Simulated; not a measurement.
The elements of this relaxed trial crystal are hidden behind letters.

```
lattice vectors (Å)
   4.2330    0.0000    0.0000
  -2.1165    3.6659    0.0000
   0.0000    0.0000    3.6837
fractional positions
X 0.0000 0.0000 0.5000
Z 0.6667 0.3333 0.0000
Q 0.6667 0.3333 0.5000
```

Computed with DFT PBE, scalar-relativistic, plane waves, PAW. Plane waves to 420 eV, a 12×12×12 mesh through Γ for the 3-atom cell and 0.10 eV Gaussian smearing; no spin polarisation.

```
Space group                                 : P-6m2 (No. 187)
Conventional cell                           : a = 4.233 Å, c = 3.684 Å
Volume per atom                             : 19.05 Å³
Density                                     : 2.39 g/cm³
Energy over the elements                    : −0.25 eV/atom
Gap on the 12×12×12 mesh of the 3-atom cell : 0 eV (a metal)
```

Energies are uncorrected and count from the elements' standard states at the same level.

Q: X is an s-block element of period 4, Z is a p-block element of period 3 and Q is a p-block element of period 2. Which elements are they?

A: X = Ca, Z = Si, Q = N, so the formula is CaSiN. Density times volume gives a mean mass of 2.39 × 19.05/1.6605 = 27.4 u per atom, and this set has 27.4 u. Ca has 3 N at 2.44 Å and 6 Si at 3.06 Å; around Si lie 2 N at 1.84 Å and 6 Ca at 3.06 Å; around N lie 2 Si at 1.84 Å and 3 Ca at 2.44 Å. Other sets within the hints have nearly the same mass, so mass alone doesn't settle it; this one was computed.

An odd number of electrons in the primitive cell allows no gap without spin; a larger cell or a magnetic state could open one. Symmetry constrained the relaxation, so the result can be a saddle point. Another cell of CaSiN relaxed alike, in Amm2, lies 0.30 eV/atom lower, so this cell isn't the stable form at this level.

Wall time of the runs with 3 atoms in the input, where recorded: PBE single point (3 runs), 1.4 to 7.6 s each; PBE cell relaxation (4 runs), 8.3 s to 1.7 min each. They ran on one thread of Intel Xeon Platinum 8488C (Sapphire Rapids). Launch command: `dft run input.yaml --threads 1 --pin off --max-ram 2560MiB --backend cpu --events-out ev --progress --plain --runs-dir out`. Each time covers all that its run computed. The hosts were shared with other jobs. The program was a development build.
